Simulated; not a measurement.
## Polymorphs of Li2B3

Method: DFT PBE, scalar-relativistic, plane waves, PAW. All cells share a 420 eV cutoff and Γ-centred k meshes spaced at most about 0.3 Å⁻¹ (about 0.25 or finer for metals, 2π included). No spin polarisation.

The zero of energy is the elements' standard structures at the same level; no fitted shifts are applied.

Temperature and zero-point effects are left out. Larger cells and other orderings weren't all tried, so the list isn't exhaustive. For metals, differences of a few meV/atom aren't resolved. Weakly bound directions are ill-defined at this level, which has no dispersion term (P6/mmm), and this can change margins and order among such cells.

Invented guesses were relaxed alike, and ends that match in structure were merged. ΔE counts from the first row. Coordination counts B atoms around Li (those within 1.25 times the shortest such distance or 1.15 times the sum of covalent radii; a plus sign parts nearer from farther groups; a slash parts the counts of unlike sites).

```tsv
#	reached from	type and space group	atoms	Å³/atom	coordination	ΔE (meV/atom)	gap on mesh (eV)
1	Ga2O3 type (C2/m)	C2/m (No. 12)	10	10.8	Li 6/6+2	0	0.00
2	Cr2B3 type (Cmcm)	Cmcm (No. 63)	10	9.9	Li 2+5/12	73	0.00
3	La2Co3 type (Cmce)	Cmce (No. 64)	10	8.1	Li 9	78	0.00
4	random cell	R-3m (No. 166)	5	8.4	Li 6+3	169	0.00
5	Rb2As3 type (Fmmm)	Fmmm (No. 69)	10	8.0	Li 8/10	171	0.00
6	random cell	P6/mmm (No. 191)	5	13.3	Li 6	189	0.00
```

The lowest: Space group C2/m (No. 12), monoclinic, a = 11.439 Å, b = 2.918 Å, c = 6.484 Å, β = 95.5°. Around Li on its first site lie 5 B at 2.29–2.51 Å and 1 B at 2.66 Å; Li on its second site is surrounded by 6 B at 2.30–2.42 Å and 2 B at 2.65 Å; B on its first site is surrounded by 4 B at 1.68–1.73 Å and 5 Li at 2.30–2.41 Å; B on its second site has 3 B at 1.68–1.73 Å, 2 B at 1.86 Å and 4 Li at 2.29–2.42 Å; around B on its third site lie 2 B at 1.68 Å, 2 B at 1.86 Å, 2 B at 2.04 Å and 5 Li at 2.51–2.66 Å. Its energy over the elements is −0.08 eV/atom. A negative formation energy is needed for stability but isn't enough: competing phases decide. An observed structure of this formula, if there is one, may be missing.

```
Li B
1.0
     5.71959   -1.45876    0.00000
     5.71959    1.45876    0.00000
    -0.61706    0.00000    6.45465
Li B
4 6
Direct
  0.32211 0.32211 0.83712
  0.67789 0.67789 0.16288
  0.95256 0.95256 0.26095
  0.04743 0.04743 0.73905
  0.43055 0.43055 0.53608
  0.56945 0.56945 0.46392
  0.85506 0.85506 0.57569
  0.14494 0.14494 0.42431
  0.29213 0.29213 0.42504
  0.70787 0.70787 0.57496
```

The second: Space group Cmcm (No. 63), orthorhombic, a = 3.801 Å, b = 16.893 Å, c = 3.081 Å. Li on its first site has 2 B at 2.25 Å, 5 B at 2.48–2.60 Å and 6 Li at 2.77–2.93 Å; Li on its second site is surrounded by 4 B at 2.38–2.41 Å, 8 B at 2.56–2.68 Å and 4 Li at 2.72–2.77 Å; B on its first site has 2 B at 1.70 Å, 1 B at 1.86 Å, 2 Li at 2.41 Å and 4 Li at 2.56 Å; around B on its second site lie 2 B at 1.58 Å and 7 Li at 2.38–2.60 Å; 1 more site not described. Counting B atoms around Li, the first has Li 6/6+2 and the second has Li 2+5/12. The first holds B–B nets (shortest 1.68 Å); the second holds B–B chains (shortest 1.58 Å). Cells relaxed within their symmetry can be saddle points.

Space group Cmcm (No. 63). a = 3.801 Å, b = 16.893 Å, c = 3.081 Å, α = 90.00°, β = 90.00°, γ = 90.00°
```tsv
atom	site	symmetry	x	y	z
Li	4c	m2m	0.5000	0.2025	0.7500
Li	4c	m2m	0.0000	0.4336	0.7500
B	4c	m2m	0.0000	0.0214	0.7500
B	4c	m2m	0.5000	0.3492	0.7500
B	4c	m2m	0.0000	0.1312	0.7500
```

Some types were kept out of the candidates beforehand, so the set may lack a known form.
